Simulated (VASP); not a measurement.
**Ru: single point with PBE**

Crystal: Ru.

```
Ru
1.0
     3.75225    0.00000    0.00000
    -1.87613    3.24955    0.00000
     0.00000    0.00000    3.19851
Ru
3
Direct
  0.33333 0.66667 0.50000
  0.00000 0.00000 0.00000
  0.66667 0.33333 0.50000
```

The cell was built by a generator and needn't be a form met in nature.

- Program: VASP 6.6.1
- Task: single point
- Functional: PBE
- Potentials or basis: VASP PAW PBE potentials, release 64 (Ru_pv)
- Cutoff: 520 eV
- k mesh: 6 × 6 × 6
- Occupations: gaussian, width 0.1 eV
- Spin: no spin polarisation
- Dipole correction: no
- Further INCAR settings: ALGO = Fast; EDIFF = 1e-06; NBANDS = 28

```
Pressure               : 70.8 GPa
Band gap on the k mesh : none (metal or under the smearing width)
```

Stress tensor (GPa, compression positive):
```
102.74   0.00   0.00
  0.00 102.74   0.00
  0.00   0.00   7.04
```

Levels at points of the mesh, in eV from the Fermi level:
```tsv
k point	band 18	band 19	band 20	band 21	band 22	band 23	band 24	band 25
(0.00, 0.00, 0.00)	-3.32	-3.32	-2.28	-2.28	-1.57	-1.02	2.25	2.25
(0.50, 0.00, 0.00)	-3.30	-2.37	-0.55	0.49	0.66	0.67	1.27	2.06
(0.00, 0.00, 0.50)	-1.08	-1.08	-0.28	0.66	0.66	0.73	1.17	1.55
(0.50, 0.00, 0.50)	-2.14	-1.92	-1.14	-0.35	0.89	1.69	1.85	1.99
```

Run time: 20 s on 1 thread of Intel(R) Xeon(R) Platinum 8488C (Sapphire Rapids) (shared host), peak memory 0.15 GiB.

Caveat: the pressure on the cell as given is tens of GPa.
